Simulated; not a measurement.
Input and output of a single-point calculation on ScAlN2 as one 4-atom ordering (P3m1) on the wurtzite lattice (PBE). The cell was relaxed with r2SCAN and then strained (biaxial -1.8 % in x and y, z held), with the atoms relaxed again with r2SCAN; k points keep the names of the unstrained zone.

```yaml
crystal:
  lattice:
    - [3.2624962484, 0.0, 0.0]
    - [-1.6312481242, 2.8254046309, 0.0]
    - [0.0, 0.0, 5.1666431314]
  atoms:
    - { symbol: Al, position: [0.3333333333, 0.6666666667, -0.00072089] }
    - { symbol: Sc, position: [0.6666666667, 0.3333333333, 0.4891839345] }
    - { symbol: "N", position: [0.3333333333, 0.6666666667, 0.3594554183] }
    - { symbol: "N", position: [0.6666666667, 0.3333333333, 0.9020815372] }
kpoints:
  mp_grid: { grid: [12, 12, 6] }
  band_path:
    path:
      - [0.0, 0.0, 0.0]
      - [0.5, 0.0, 0.0]
      - [0.3333333333, 0.3333333333, 0.0]
      - [0.0, 0.0, 0.5]
      - [0.5, 0.0, 0.5]
      - [0.3333333333, 0.3333333333, 0.5]
    npoints: 1
hamiltonian:
  xc: pbe
scf:
  occupations: { method: fermi_dirac, width: 0.02 }
  n_extra_bands: 5
output:
  forces: true
  stress: true
  eigenvalues: true
  write_density: true
  write_potential: true
  elf: true
  volumetric_format: npy
```

Some lines of the output have been replaced by numbered gaps.
```
Functional definition: PBE
Crystal: 4 atoms, lattice volume = 47.625 Å³
Basis set: ecut = 420 eV, 965 PW (Γ)
Bands: 17, of which v1, the nominal top of the filled ones, is band 12 counted from 1 (11 counted from 0)
Symmetry: 6 space group operations
Space group: P3m1 (ITA 156)
k-points: 100 of 864 (time reversal used)
SCF converged after 6 iterations
Free energy (F): -3446.912881 eV
[1]
--- Forces (eV/Å), atoms counted from 1 ---
  atom   1  Al      0.00000      0.00000    -0.12280
  atom   2  Sc      0.00000      0.00000      0.05321
  atom   3  N       0.00000      0.00000      0.12296
  atom   4  N       0.00000      0.00000    -0.05333
--- Stress (GPa, compression-positive) ---
       10.363930       0.000000       0.000000
        0.000000      10.363930       0.000000
        0.000000       0.000000       7.875231
  P = ⅓ Tr σ = 9.5344 GPa (95.344 kbar)
--- Band table (eV; the first three rows and the last of 100) ---
[2]
```

The rows of the band table are 0: (0, 0, 0) = Γ, 1: (0, 0, 1/6), 2: (0, 0, 1/3), 99: (1/3, 1/3, -1/2) = H.

Q: Fill in the blanks. They hold the Fermi energy and the band table.

A:
```
[1]
Fermi energy:    9.918705 eV
[2]
  k-point 0: bands = […, 4.2402, 6.7759, 6.7759, 7.6270, 7.6270, 7.7889, 11.7685, 13.4349, 13.4349, 15.2337, …]
  k-point 1: bands = […, 4.2970, 6.7579, 6.7579, 7.5240, 7.6343, 7.6343, 12.0880, 13.5106, 13.5106, 15.4161, …]
  k-point 2: bands = […, 4.4341, 6.7228, 6.7228, 7.0304, 7.6479, 7.6479, 12.8132, 13.6676, 13.6676, 15.1032, …]
  k-point 99: bands = […, 3.7993, 4.4589, 6.0618, 6.9554, 7.3450, 8.3486, 11.4879, 12.8086, 14.2666, 15.2214, …]
```
The trailing digits, and the zero of the energies, depend on the potentials and thresholds.

With PBE the gap is 3.14 eV and direct, at H. The mean pressure at these positions is +9.53 GPa, compression counted positive. The largest force is 0.12 eV/Å.

Command: `dft run input.yaml --threads 4 --pin off --max-ram 3686MiB --backend cpu --events-out ev --progress --plain --runs-dir out`.

Simulation only: spin-unpolarised, and no claim that this is the phase found in nature.

The PBE single point behind this (4 atoms in its input) needed 1.6 s of wall time on 4 threads (processor not recorded). The program was a development build.
